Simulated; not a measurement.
# Polymorphs of Ti₅SiMo

Level of theory: DFT PBE, scalar-relativistic, plane waves, PAW. Settings: cutoff 420 eV, Γ-centred meshes spaced at most about 0.3 Å⁻¹, and about 0.25 Å⁻¹ or finer for metals (2π included), Gaussian smearing. No spin polarisation.

The zero of energy is the elements' standard structures at the same level; no fitted shifts are applied.

These are static total energies at zero pressure. The comparison covers the computed candidates alone.

Invented guesses were relaxed alike, and ends that match in structure were merged. ΔE counts from the first row. Coordination counts Mo or Ti atoms around Si (for each partner element, those within 1.25 times its shortest distance or 1.15 times the sum of covalent radii, where it is the nearest in units of that sum or under 1.3; a plus sign parts groups by distance over the sum of covalent radii). The ends were matched against large subsets of the Crystallography Open Database and the Materials Project, so a missing match doesn't prove that a structure is unreported.

```json
{"#": "1", "reached from": "ZnPPt5 type (P4/mmm)", "type and space group": "P4/mmm (No. 123)", "atoms": "7", "Å³/atom": "17.3", "coordination": "Si 8+2", "ΔE (meV/atom)": "0", "gap on mesh (eV)": "0.00", "in databases": "no match"}
{"#": "2", "reached from": "GaPPd5 type (P4/mmm)", "type and space group": "P4/mmm (No. 123)", "atoms": "7", "Å³/atom": "16.9", "coordination": "Si 12", "ΔE (meV/atom)": "24", "gap on mesh (eV)": "0.00", "in databases": "no match"}
{"#": "3", "reached from": "a cell proposed by chemical analogy", "type and space group": "P4/mmm (No. 123)", "atoms": "7", "Å³/atom": "17.4", "coordination": "Si 8+2", "ΔE (meV/atom)": "56", "gap on mesh (eV)": "0.00", "in databases": "no match"}
```

The lowest: Space group P4/mmm (No. 123), tetragonal, a = 4.453 Å, c = 6.109 Å. Ti on a site of symmetry 2mm has 2 Si at 2.67 Å, 2 Mo at 2.73 Å, 2 Ti at 2.73 Å, 1 Ti at 2.96 Å and 5 Ti at 3.15 Å; Ti on a site of symmetry 4/mmm has 8 Ti at 2.73 Å, 2 Si at 3.05 Å and 4 Mo at 3.15 Å; Si has 8 Ti at 2.67 Å and 2 Ti at 3.05 Å; around Mo lie 8 Ti at 2.73 Å and 4 Ti at 3.15 Å. Its energy over the elements is −0.12 eV/atom. Whether it is stable depends on the other phases of the system, which aren't compared here. An observed structure of this formula, if there is one, may be missing.

```yaml
crystal:
  lattice:
    - [4.45332, 0.00000, 0.00000]
    - [0.00000, 4.45332, 0.00000]
    - [0.00000, 0.00000, 6.10874]
  atoms:
    - { symbol: Ti, position: [0.00000, 0.50000, 0.25792] }
    - { symbol: Ti, position: [0.00000, 0.50000, 0.74208] }
    - { symbol: Ti, position: [0.50000, 0.00000, 0.25792] }
    - { symbol: Ti, position: [0.50000, 0.00000, 0.74208] }
    - { symbol: Ti, position: [0.00000, 0.00000, 0.00000] }
    - { symbol: Si, position: [0.00000, 0.00000, 0.50000] }
    - { symbol: Mo, position: [0.50000, 0.50000, 0.00000] }
```

The second: Space group P4/mmm (No. 123), tetragonal, a = 4.225 Å, c = 6.637 Å. Around Ti on a site of symmetry 2mm lie 2 Mo at 2.62 Å, 2 Si at 2.76 Å, 2 Ti at 2.76 Å and 5 Ti at 2.99–3.10 Å; Ti on a site of symmetry 4/mmm is surrounded by 8 Ti at 2.76 Å, 4 Si at 2.99 Å and 2 Mo at 3.32 Å; around Si lie 8 Ti at 2.76 Å and 4 Ti at 2.99 Å; Mo has 8 Ti at 2.62 Å and 2 Ti at 3.32 Å. Counting Mo or Ti atoms around Si, the first has Si 8+2 and the second has Si 12. Cells relaxed within their symmetry can be saddle points.

```
CELL_PARAMETERS angstrom
4.22522 0.00000 0.00000
0.00000 4.22522 0.00000
0.00000 0.00000 6.63720
ATOMIC_POSITIONS crystal
Ti 0.00000 0.50000 0.26678
Ti 0.00000 0.50000 0.73322
Ti 0.50000 0.00000 0.26678
Ti 0.50000 0.00000 0.73322
Ti 0.00000 0.00000 0.00000
Si 0.50000 0.50000 0.00000
Mo 0.00000 0.00000 0.50000
```

Some types were kept out of the candidates beforehand, so the set may lack a known form.
